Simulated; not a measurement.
This log comes from an electronic-structure code, run on an ordered 8-atom cell of Al3GaN4 on the zincblende lattice (P-4m2). Cell and atoms come from a relaxation with r2SCAN.

Structure:
```
CELL_PARAMETERS angstrom
3.11489 0.00000 0.00000
0.00000 3.11489 0.00000
0.00000 0.00000 8.78887
ATOMIC_POSITIONS crystal
Al 0.00000 0.00000 0.75377
N 0.00000 0.50000 0.87677
Al 0.50000 0.50000 0.00000
N 0.50000 0.00000 0.12323
Al 0.00000 0.00000 0.24623
N 0.00000 0.50000 0.36780
Ga 0.50000 0.50000 0.50000
N 0.50000 0.00000 0.63220
```

Abridged output:
```
scf.n_extra_bands = 6 over 21 filled bands (N_el = 42.0): the run solves 27 bands
Crystal: 8 atoms, lattice volume = 85.274 Å³
Basis set: ecut = 420 eV, 1685 PW (Γ)
Bands: 27, of which v1, the nominal top of the filled ones, is band 21 counted from 1 (20 counted from 0)
Symmetry: 8 space group operations
Space group: P-4m2 (ITA 115)
k-points: 45 of 256 (time reversal used)
preconditioner: auto → Resta (q_TF=auto, 2.425 Å⁻¹)  ε∞=4.4  [insulator: Δε(μ)=3.291 eV  σ=0.020 eV  ℏωp=26.1 eV]
SCF 1 converged in 6 iterations: F = -6940.486892 eV  dr2 = 6.35e-8
NSCF: frozen V_eff on 93 k-points
SCF converged after 6 iterations
Free energy (F): -6940.486892 eV
Fermi energy:    9.409052 eV
--- Per-component energies (eV) ---
  E_band       = 28.274321
  E_kinetic    = 725.722417
  E_local      = -3510.787903
  E_nonlocal   = 640.861057
  E_hartree    = 1568.821547
  E_xc         = -434.425693
  E_vxc        = -458.181251
  E_paw        = -3905.789151
  E_vpaw       = -506.993471
  E_ewald      = -2024.889492
--- Forces (eV/Å), atoms counted from 1 ---
  atom   1  Al      0.00000      0.00000      0.02437
  atom   2  N       0.00000      0.00000    -0.00311
  atom   3  Al      0.00000      0.00000      0.00000
  atom   4  N       0.00000      0.00000      0.00311
  atom   5  Al      0.00000      0.00000    -0.02437
  atom   6  N       0.00000      0.00000    -0.08726
  atom   7  Ga      0.00000      0.00000      0.00000
  atom   8  N       0.00000      0.00000      0.08726
--- Stress (GPa, compression-positive) ---
        5.049475       0.000000       0.000000
        0.000000       5.049475       0.000000
        0.000000       0.000000       4.999593
  P = ⅓ Tr σ = 5.0328 GPa (50.328 kbar)
--- Band table (eV; the first three rows and the last of 45) ---
  k-point 0: bands = […, 6.4459, 6.6882, 6.6882, 7.6389, 7.7694, 7.7694, 11.1507, 11.1794, 13.3513, 13.4414, …]
  k-point 1: bands = […, 6.1956, 6.9516, 6.9516, 7.2811, 7.6941, 7.6941, 11.3073, 11.6044, 12.7560, 13.3131, …]
  k-point 2: bands = […, 6.2663, 6.6674, 7.1581, 7.1581, 7.5811, 7.5811, 11.7445, 12.0547, 12.2157, 12.8340, …]
  k-point 44: bands = […, 5.0314, 5.0719, 5.0719, 5.2984, 5.2984, 5.3208, 12.1081, 12.1081, 12.5042, 12.5042, …]
```

Q: What input produced it? Give the YAML, leaving the band path aside.

A:
```yaml
crystal:
  # lattice and atoms as above
kpoints:
  mp_grid: { grid: [8, 8, 4] }
hamiltonian:
  xc: pbe
scf:
  occupations: { method: fermi_dirac, width: 0.02 }
  n_extra_bands: 6
output:
  forces: true
  stress: true
  eigenvalues: true
```
There is no exchange loop, so no exact exchange. The compression on the r2SCAN cell fits PBE, which tends to larger cells. A single point prints forces and stress when the output block asks for them. Close relatives of this functional can't be ruled out from these lines alone. Not every key shows in the log; this is the file that was used, less any keys that only write grids.

Run as `dft run input.yaml --threads 4 --pin off --max-ram 6451MiB --backend cpu --events-out ev --progress --plain --runs-dir out`. It took 5.5 s on 4 threads of Arm Neoverse V1, with other jobs on the host; peak host memory 0.41 GiB.

No spin polarisation and no zero-point or thermal motion; the cell was built from a prototype and may be hypothetical.
